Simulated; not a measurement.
## Ce2O2S-type Gd₂SO₂

Computed with an electronic-structure code (plane waves, PAW, 500 eV cutoff): r²SCAN, scalar-relativistic, collinear spin, 8×8×4 k-mesh, Gaussian smearing of 0.05 eV. The datasets are the program's generated set soft_2.

```
Gd O S
1.0
     3.85378    0.00000    0.00000
    -1.92689    3.33747    0.00000
     0.00000    0.00000    6.67011
Gd O S
2 2 1
Direct
  0.33333 0.66667 0.28166
  0.66667 0.33333 0.71834
  0.33333 0.66667 0.62874
  0.66667 0.33333 0.37126
  0.00000 0.00000 0.00000
```

The start was a prototype's sites filled with these elements; the Crystallography Open Database holds the compound in this structure.

Magnetic state: ferromagnetic, site spin moments Gd 6.86 μB.

The run above is the reference. The same cell was run again with other input settings; several of them aren't fit for production, so the rows show the settings' effect and aren't properties of the material.

| keys changed | outcome | ΔE (meV/atom) | P (GPa) | gap on the mesh (eV) | cell moment (μB) | largest force component (eV/Å) | SCF iterations | rough core-seconds | new warnings |
| --- | --- | --- | --- | --- | --- | --- | --- | --- | --- |
| none (reference) | converged | 0.0 | 0.0 | 2.97 | 14.00 | 0.004 | – | – | – |
| kpoints.mp_grid.grid: [8, 8, 4] → [3, 3, 1] | converged | -24.8 | -0.6 | 3.13 | 14.00 | 0.157 | 15 | 18 | – |
| scf.lower_state_search: "standard"; kpoints.mp_grid.grid: [8, 8, 4] → [10, 10, 5] | converged | 0.0 | 0.0 | 2.98 | 14.00 | 0.004 | 15 | 110 | – |
| accuracy: "high" | converged | 0.0 | 0.0 | 2.97 | 14.00 | 0.004 | 19 | 90 | – |
| scf.mixing.preconditioner: "none"; scf.occupations.method: "gaussian" → "cold"; scf.occupations.width: 0.05 → 0.3 | converged | 0.0 | 0.0 | 2.97 | 14.00 | 0.004 | 13 | 60 | – |

ΔE is the energy with the smearing extrapolated to zero. It is left out where the change alters the Hamiltonian or the spin treatment. The varied runs start from atomic densities (corrected by the program's trained start where that serves), with the default search for lower states unless a row changes it, while the reference went on from a saved state, so a magnet may end in another state whatever the setting.

Question: What happens with these changes: basis.ecutwfc: 500 → "40.4 Ry"; kpoints.mp_grid.grid: [8, 8, 4] → [10, 10, 5]?

Answer: outcome converged, ΔE (meV/atom) -1.4, P (GPa) 0.0, gap on the mesh (eV) 2.98, cell moment (μB) 14.00, largest force component (eV/Å) 0.004, SCF iterations 15, rough core-seconds 120.

Question: What happens with these changes: hamiltonian.hubbard: {"sites": [{"species": "Gd", "l": "f", "u_eff": 5.0}], "double_counting": "amf"}; kpoints.mp_grid.grid: [8, 8, 4] → [10, 10, 5]?

Answer: outcome converged, P (GPa) 0.0, gap on the mesh (eV) 2.98, cell moment (μB) 14.00, largest force component (eV/Å) 0.004, SCF iterations 22, rough core-seconds 160.

Around-mean-field double counting counts from each spin's mean occupation, so it hardly shifts a half-filled, fully polarised shell: those rows don't show that a U is idle.

2 further runs (cut off, refused for memory, with changed atoms or starts, or in doubt) are left out.

Of the reference: Semilocal functionals without a U place occupied f levels too high and empty ones too low, so gaps that touch them come out too small. Scalar-relativistic only: spin–orbit splittings of the heavy atoms' levels are missing. The run wasn't fully tested for a lower electronic state. Site moments are of spin, integrated over atomic spheres.

Hardware used for the timed runs behind this: 4 threads of Arm Neoverse V1. The hosts were shared with other jobs. The program was a development build.
